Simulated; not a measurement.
Level of theory: DFT PBE, scalar-relativistic, plane waves, PAW. All cells share a 420 eV cutoff and Γ-centred k meshes spaced at most about 0.3 Å⁻¹ (about 0.25 or finer for metals, 2π included). No spin polarisation.

These are static total energies at zero pressure.

Two relaxed structures of Au₂Cl:

A.

```cif
data_structure
_symmetry_space_group_name_H-M 'Immm'
_symmetry_Int_Tables_number 71
_cell_length_a 3.2357
_cell_length_b 3.3070
_cell_length_c 11.6853
_cell_angle_alpha 90.000
_cell_angle_beta 90.000
_cell_angle_gamma 90.000
_cell_volume 125.04
loop_
_atom_site_label
_atom_site_type_symbol
_atom_site_symmetry_multiplicity
_atom_site_Wyckoff_symbol
_atom_site_fract_x
_atom_site_fract_y
_atom_site_fract_z
_atom_site_occupancy
Au1 Au 4 j 0.50000 0.00000 0.68042 1
Cl1 Cl 2 a 0.00000 0.00000 0.00000 1
```

B.

```cif
data_structure
_symmetry_space_group_name_H-M 'I4/mmm'
_symmetry_Int_Tables_number 139
_cell_length_a 3.2007
_cell_length_b 3.2007
_cell_length_c 11.5091
_cell_angle_alpha 90.000
_cell_angle_beta 90.000
_cell_angle_gamma 90.000
_cell_volume 117.91
loop_
_atom_site_label
_atom_site_type_symbol
_atom_site_symmetry_multiplicity
_atom_site_Wyckoff_symbol
_atom_site_fract_x
_atom_site_fract_y
_atom_site_fract_z
_atom_site_occupancy
Au1 Au 4 e 0.00000 0.00000 0.32463 1
Cl1 Cl 2 a 0.00000 0.00000 0.00000 1
```

Question: Which is lower in energy, and by how much?

Answer: A is lower, by 128 meV/atom. A has space group Immm (No. 71), 20.8 Å³/atom and no gap on its mesh; B has Au and Cl ordered on bcc sites, space group I4/mmm (No. 139), 19.7 Å³/atom and no gap. Counting Cl atoms around Au (those within 1.25 times the shortest such distance or 1.15 times the sum of covalent radii; a plus sign parts nearer from farther groups; the shortest distance is added where it is long for a bond), A has Au 2 and B has Au 4+1 from 3.0 Å. The lower one is the more open, so pressure narrows the difference. Even the lower one lies +0.08 eV/atom against the reference forms of the elements (uncorrected), a margin that errors in the energy of the gaseous reference can exceed. In A, Au is surrounded by 2 Cl at 2.68 Å, 4 Au at 2.83 Å and 4 Au at 3.24–3.31 Å; Cl has 4 Au at 2.68 Å and 4 Cl at 3.24–3.31 Å. In B, Au has 4 Au at 2.84 Å, 4 Cl at 3.03 Å, 4 Au at 3.20 Å and 1 Cl at 3.74 Å; Cl has 8 Au at 3.03 Å, 4 Cl at 3.20 Å and 2 Au at 3.74 Å. Both come from invented guesses.

Spin–orbit coupling, which can matter for Au, is left out. In Immm, I4/mmm an odd number of electrons in the primitive cell allows no gap without spin; a larger cell or a magnetic state could open one. A magnetic state wasn't ruled out in cells without spin, among them Immm, I4/mmm. Cells relaxed within their symmetry can be saddle points.
